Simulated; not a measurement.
**Sn started on a Ga site in zincblende GaAs, 64 atoms, charge +1**

The calculation used DFT, PBEsol, PAW, plane waves.

Command:

```sh
dft run in.yaml --threads 8 --pin off --max-ram 118750MiB --runs-dir r --events-out ev --progress --plain --backend cuda --devices 0, --max-vram 170GiB
```

The input less its lattice and atoms:

```yaml
crystal:
  symmetry: { detect: false }
kpoints:
  mp_grid: { grid: [1, 1, 1], shift: [0.25, 0.25, 0.25] }
hamiltonian:
  xc: pbesol
total_charge: 1
scf:
  occupations: { method: fermi_dirac, width: 0.01 }
relax:
  f_tol: 0.03
  max_steps: 80
  escape_saddle: false
  adjacent_minimum: "off"
output:
  forces: true
  eigenvalues: true
  populations: true
  charged_corrections: { epsilon: 12.9 }
```

Start:

```xyz
64
Lattice="11.3200 0.0000 0.0000 0.0000 11.3200 0.0000 0.0000 0.0000 11.3200" Properties=species:S:1:pos:R:3 pbc="T T T"
Ga    0.0038   11.2964    0.0084
Ga   11.3117    0.0253    5.6625
Ga   11.3041    5.6472   11.2988
Ga   11.3025    5.6369    5.6764
Ga    5.6817    0.0020    0.0376
Ga    5.6449   11.2783    5.6341
Ga    5.6693    5.6608    0.0155
Ga    2.8385    2.7920   11.3145
Ga    2.8196    2.8058    5.6463
Ga    2.8369    8.5026   11.3147
Ga    2.8683    8.4686    5.6517
Ga    8.5006    2.8176   11.3164
Ga    8.4949    2.8353    5.6270
Ga    8.4607    8.4972   11.3069
Ga    8.4892    8.4944    5.6716
Ga    2.8412   11.2989    2.8286
Ga    2.8658    0.0145    8.4520
Ga    2.8423    5.7074    2.8315
Ga    2.8343    5.6769    8.5001
Ga    8.4897    0.0359    2.8217
Ga    8.5191    0.0003    8.5486
Ga    8.4651    5.6713    2.8296
Ga    8.4834    5.6667    8.5066
Ga    0.0052    2.8144    2.8213
Ga    0.0205    2.8526    8.5051
Ga    0.0062    8.4993    2.8150
Ga    0.0079    8.4812    8.5030
Ga    5.6481    2.8295    2.7982
Ga    5.6611    2.8466    8.5162
Ga    5.6704    8.4873    2.8334
Ga    5.6752    8.4897    8.4914
Sn    5.6374    5.6712    5.6443
As    1.4084    1.4289    1.4491
As    1.4463    1.4537    7.0324
As    1.3949    7.0887    1.4040
As    1.4402    7.0636    7.0809
As    7.0666    1.4369    1.3758
As    7.0774    1.4419    7.0777
As    7.0967    7.0663    1.4137
As    7.0603    7.0409    7.0493
As    4.2325    4.2347    1.4065
As    4.2424    4.2554    7.0701
As    4.2088    9.9222    1.3969
As    4.2500    9.8804    7.0781
As    9.9173    4.2546    1.4039
As    9.9133    4.2479    7.0634
As    9.9182    9.9065    1.4307
As    9.9119    9.9142    7.0522
As    4.2377    1.3900    4.2538
As    4.2375    1.3917    9.8706
As    4.2603    7.0725    4.2362
As    4.2556    7.0544    9.8766
As    9.9079    1.4242    4.2292
As    9.9248    1.4094    9.8926
As    9.8932    7.0555    4.2325
As    9.8943    7.0664    9.8924
As    1.3981    4.2507    4.2375
As    1.4205    4.2553    9.8888
As    1.4013    9.8952    4.2292
As    1.4000    9.9333    9.8869
As    7.0587    4.2427    4.2311
As    7.0760    4.2616    9.9277
As    7.0984    9.8817    4.1962
As    7.0774    9.8949    9.8948
```

Steps:

```tsv
step	energy less the first (eV)	largest force component (eV/Å)
start	0.000	1.356
1	-0.919	0.185
2	-0.951	0.026
```

A structure on the way, about -0.92 eV from the start:

```
Ga Sn As
1.0
    11.32000    0.00000    0.00000
     0.00000   11.32000    0.00000
     0.00000    0.00000   11.32000
Ga Sn As
31 1 32
Cartesian
  0.0100 11.3085 0.0004
  11.3160 0.0038 5.6569
  11.3084 5.6464 11.3099
  11.3117 5.6432 5.6675
  5.6660 11.3190 0.0141
  5.6630 11.3139 5.6534
  5.6648 5.6543 0.0039
  2.8220 2.8036 11.3149
  2.7858 2.7813 5.6180
  2.8238 8.5065 11.3019
  2.8000 8.5182 5.6799
  8.5090 2.8226 11.3082
  8.5200 2.7929 5.6800
  8.4904 8.5004 11.3182
  8.5386 8.5327 5.6305
  2.8242 11.3103 2.8231
  2.8392 0.0061 8.4728
  2.7828 5.6529 2.7851
  2.7951 5.6953 8.5213
  8.5023 0.0116 2.8172
  8.5124 0.0145 8.5118
  8.5194 5.6953 2.7952
  8.5274 5.6363 8.5288
  0.0139 2.8214 2.8122
  0.0100 2.8375 8.4966
  11.3174 8.4990 2.8143
  0.0159 8.4975 8.4920
  5.6210 2.7967 2.7756
  5.6951 2.8004 8.5216
  5.6930 8.5340 2.7931
  5.6399 8.5237 8.5262
  5.6532 5.6527 5.6590
  1.4134 1.4084 1.4150
  1.4141 1.4164 7.0701
  1.3990 7.0960 1.3862
  1.4054 7.0722 7.0690
  7.0874 1.4159 1.3921
  7.0815 1.3971 7.0780
  7.0759 7.0785 1.3975
  7.1702 7.1661 7.1538
  4.2272 4.2429 1.3920
  4.1395 4.1438 7.1613
  4.2270 9.9081 1.4019
  4.2496 9.9073 7.0699
  9.9090 4.2334 1.4095
  9.9110 4.2390 7.0768
  9.9099 9.9112 1.4071
  9.9154 9.9171 7.0855
  4.2462 1.3919 4.2346
  4.2392 1.3996 9.8969
  4.1561 7.1659 4.1417
  4.2460 7.0718 9.9150
  9.9123 1.4183 4.2261
  9.9262 1.4118 9.9052
  9.9236 7.0716 4.2408
  9.9132 7.0919 9.9029
  1.4021 4.2469 4.2360
  1.4161 4.2370 9.9085
  1.4043 9.9008 4.2301
  1.4165 9.9235 9.8896
  7.1616 4.1460 4.1355
  7.0821 4.2445 9.9184
  7.0832 9.9211 4.2305
  7.0901 9.9124 9.9094
```

End:

```
Ga Sn As
1.0
    11.32000    0.00000    0.00000
     0.00000   11.32000    0.00000
     0.00000    0.00000   11.32000
Ga Sn As
31 1 32
Direct
  0.00024 0.99946 0.99954
  0.00010 0.00003 0.49955
  0.99993 0.49949 0.99959
  0.99983 0.49947 0.49981
  0.50011 0.00008 0.00011
  0.50023 0.99993 0.49955
  0.50019 0.49975 0.99983
  0.24939 0.24882 0.99882
  0.24686 0.24666 0.49611
  0.25001 0.75030 0.99909
  0.24731 0.75253 0.50136
  0.75058 0.24984 0.99929
  0.75269 0.24706 0.50144
  0.75044 0.75045 0.99992
  0.75410 0.75377 0.49772
  0.24940 0.99921 0.24896
  0.25033 0.00035 0.74920
  0.24669 0.49769 0.24625
  0.24762 0.50222 0.75203
  0.75037 0.00039 0.24929
  0.75091 0.00081 0.75051
  0.75252 0.50221 0.24725
  0.75362 0.49856 0.75313
  0.99992 0.24933 0.24855
  0.00044 0.25017 0.74972
  0.00006 0.75008 0.24911
  0.00093 0.75043 0.75006
  0.49680 0.24715 0.24615
  0.50230 0.24755 0.75212
  0.50226 0.75282 0.24709
  0.49848 0.75354 0.75309
  0.50108 0.50086 0.50078
  0.12495 0.12458 0.12426
  0.12452 0.12447 0.62458
  0.12425 0.62559 0.12330
  0.12434 0.62489 0.62444
  0.62547 0.12461 0.12367
  0.62526 0.12416 0.62471
  0.62505 0.62506 0.12390
  0.63372 0.63376 0.63282
  0.37412 0.37454 0.12312
  0.36734 0.36718 0.63062
  0.37467 0.87538 0.12369
  0.37513 0.87536 0.62433
  0.87548 0.37466 0.12386
  0.87530 0.37486 0.62466
  0.87513 0.87514 0.12472
  0.87633 0.87625 0.62579
  0.37478 0.12347 0.37387
  0.37500 0.12400 0.87500
  0.36772 0.63114 0.36693
  0.37542 0.62486 0.87511
  0.87587 0.12427 0.37410
  0.87579 0.12523 0.87478
  0.87590 0.62491 0.37465
  0.87641 0.62605 0.87569
  0.12383 0.37468 0.37385
  0.12444 0.37473 0.87512
  0.12405 0.87535 0.37417
  0.12560 0.87546 0.87432
  0.63110 0.36733 0.36694
  0.62525 0.37516 0.87505
  0.62531 0.87576 0.37447
  0.62610 0.87621 0.87582
```

The calculation finished and met its thresholds.

Time: 4.5 s of wall time on one NVIDIA GB200 with 8 processor threads, on a host shared with other runs; peak host memory 2.1 GiB.

Q: How much energy did the relaxation gain, and which atom moved most?

A: 0.95 eV in 2 steps, from a start with small random displacements; atom 40 (As) moved 0.21 Å, the median atom 0.03 Å (drift of the whole cell removed).

The one k point has no symmetry partners, which can distort the end along one axis.
